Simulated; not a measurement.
The system is MoP.

```
Mo P
1.0
     0.00000    2.65266    2.65266
     2.65266    0.00000    2.65266
     2.65266    2.65266    0.00000
Mo P
1 1
Direct
  0.50000 0.50000 0.50000
  0.00000 0.00000 0.00000
```

The cell was built by a generator and needn't be a form met in nature.

- Program: an electronic-structure code
- Task: relaxation of cell and atoms
- Functional: B3LYP
- Potentials or basis: built-in PAW
- Cutoff: 420 eV (not typed: the program's choice for these potentials)
- k mesh: 5 × 5 × 5
- Occupations: fermi-dirac, width 0.05 eV
- Spin: no spin polarisation

At the start: volume 18.67 Å³/atom.

Problem. How do energy, volume and symmetry change on relaxing?

Solution. It ends after 6 steps and the volume is 15.47 Å³/atom (-17.1 %); space group Fm-3m (No. 225, to 0.05 Å).

The path:
```csv
step,energy change (eV),largest force (eV/Å),volume (Å³)
1,0.0000,0.0000,37.33
2,-0.5157,0.0000,32.13
3,-0.5359,0.0000,30.45
4,-0.5404,0.0000,30.96
5,-0.5404,0.0000,30.95
6,-0.5397,0.0000,30.95
```

Final structure:
```
CELL_PARAMETERS angstrom
0.00000 2.49187 2.49187
2.49187 0.00000 2.49187
2.49187 2.49187 0.00000
ATOMIC_POSITIONS crystal
Mo 0.50000 0.50000 0.50000
P 0.00000 0.00000 0.00000
```

Caveat: the k mesh is coarse (spacing up to 0.41 Å⁻¹), so the values aren't converged, least of all with exact exchange; the volume moved by over 15 %; the plane-wave basis is chosen anew once the cell has moved, so the energies of steps on either side of that aren't comparable; the PAW data sets come from PBE, with cores solved anew for the run's functional, which leaves a small shift of forces and pressure.

Time and hardware: a run of the B3LYP cell relaxation behind this (2 atoms in its input) took 55 s of wall time on 2 threads of Arm Neoverse V1, with a peak memory of 0.76 GiB. The command was `dft run input.yaml --threads 2 --pin off --max-ram 5632MiB --backend cpu --events-out ev --progress --plain --runs-dir out`. The host was shared with other jobs. The program was a development build.
